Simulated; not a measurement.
**Ionic part of the dielectric constant of Ca₃P₂, mode by mode**

All numbers below come from DFT PBE, scalar-relativistic, plane waves, PAW. Cutoff 420 eV, 6×6×6 k-points (Γ-centred), fixed occupations. No spin polarisation. Phonons by linear response, acoustic sum rule imposed.

Space group R32 (No. 155), trigonal, a = 7.055 Å, c = 10.416 Å. Ca has 4 P at 2.87–2.93 Å and 4 Ca at 3.51–3.57 Å; P has 6 Ca at 2.87–2.93 Å.

The cell was found from a structure generator's guess, not taken from experiment. The run warned that its linear response isn't converged on this k mesh, so dielectric tensors, Born charges and infrared intensities are rough, and the frequencies may be too.

The primitive cell has V = 149.65 Å³ and ε∞,yy = 6.796. Each polar mode adds Δε = (4.92064×10⁷/V)·S/ν² along y, with S its oscillator strength in e²/amu, ν in cm⁻¹ and V in Å³.

**Question.** From these modes, find each Δε and ε0,yy.
```
ν (cm⁻¹)  S_yy (e²/amu)
  153.03        0.00659
  170.48        0.01271
  226.97         0.7572
  247.93        0.07648
```

**Answer.**
| ν (cm⁻¹) | Δε |
| --- | --- |
| 153.03 | 0.09 |
| 170.48 | 0.14 |
| 226.97 | 4.83 |
| 247.93 | 0.41 |

The sum is 5.47, so ε0,yy = 12.27; the run's tensor has 12.27.

**Question.** Where do the longitudinal modes lie for a wave vector along y?

**Answer.** At 153.44, 171.15, 245.58, 305.93 cm⁻¹. The Lyddane–Sachs–Teller product Π(ν_LO/ν_TO)² = 1.81 agrees with ε0/ε∞ = 1.81.

Time and hardware: the PBE phonon run behind this took 5.6 min of wall time on one thread of Arm Neoverse V2, with a peak memory of 1.9 GiB. Launch command: `dft run input.yaml --threads 1 --pin off --max-ram 2560MiB --backend cpu --events-out ev --progress --plain --runs-dir out`. The host was shared with other jobs. The program was a development build.
